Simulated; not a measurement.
Relaxing manganese (fcc)

All numbers below come from DFT, RPBE, plane waves (420 eV) with PAW, scalar-relativistic. (PAW data from PBE, frozen cores regenerated.)

k-point mesh 12×12×9, Fermi-Dirac smearing 0.05 eV, starting moments 3.00, -3.00 μB. Cell and atoms relax.

Starting structure:

```yaml
crystal:
  lattice:
    - [2.55179, 0.00000, 0.00000]
    - [0.00000, 2.55179, 0.00000]
    - [0.00000, 0.00000, 3.60878]
  atoms:
    - { symbol: Mn, position: [0.00000, 0.00000, 0.00000] }
    - { symbol: Mn, position: [0.50000, 0.50000, 0.50000] }
```

**Question.** What cell does the relaxation end in?

**Answer.** I4/mmm (spin ignored) with a = 2.611 Å, c = 3.527 Å (c/a = 1.351); 12.02 Å³ per atom against 11.75 at the start (2.3 %).

**Question.** How much energy does the relaxation gain?

**Answer.** 11.4 meV per atom.

Path of the relaxation (the plane waves are chosen anew near the end, which can shift the energy a little):

```
step  E − E(final) (meV/atom)  V (Å³/atom)  P (GPa)  max force (eV/Å)
   0                    11.45       11.750     3.51             0.000
   1                     2.56       11.888     1.59             0.000
   2                     0.16       12.001     0.29             0.000
   3                     0.14       12.025     0.04             0.000
   4                     0.00       12.025     0.04             0.000
```

**Question.** Which magnetic state does it end in?

**Answer.** antiferromagnetic, largest moment 2.14 μB in the atomic sphere; moments 2.14, -2.14 μB.

Time and hardware: the RPBE relaxation behind this (2 atoms in its input) needed 14 s (wall time) on 2 threads (processor not recorded). The program was a development build.
